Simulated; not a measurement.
## Lattice vibrations of FeCo₃ at Γ

Method: DFT PBE, scalar-relativistic, plane waves, PAW. Cutoff 420 eV, 24×24×6 k-points (Γ-centred), Gaussian smearing of 0.20 eV. Collinear spin, site moments 2.4, 1.7, 1.7, 1.7 μB. Phonons by linear response, acoustic sum rule imposed.

Equilibrium structure at this level:
```xyz
4
Lattice="2.4964 0.0000 0.0000 -1.2482 2.1620 0.0000 0.0000 0.0000 8.2245" Properties=species:S:1:pos:R:3 pbc="T T T"
Fe    1.2482    0.7207    0.0000
Co    0.0000    1.4413    6.1226
Co    0.0000    1.4413    2.1020
Co    1.2482    0.7207    4.1123
```

It was reached by relaxing an invented guess, and it needn't be the stable form of this composition. In a metal, frequencies depend on the k mesh and the smearing, soft modes most.

Optical modes at Γ:
| frequency (cm⁻¹) | degeneracy |
| --- | --- |
| 53 | 2 |
| 84 | 2 |
| 127 | 2 |
| 215 | 1 |
| 221 | 1 |
| 275 | 1 |

All 9 optical modes at Γ are real: no displacement of atoms at fixed cell lowers the energy to second order. Strains and modes at other wave vectors aren't tested by this run.

The PBE phonon run behind this took 16 min of wall time on 4 threads of Intel Xeon 6975P-C (Granite Rapids), with a peak memory of 5.8 GiB. Launch command: `dft run input.yaml --threads 4 --pin off --max-ram 8192MiB --backend cpu --events-out ev --progress --plain --runs-dir out`. The host was shared with other jobs. The program was a development build.
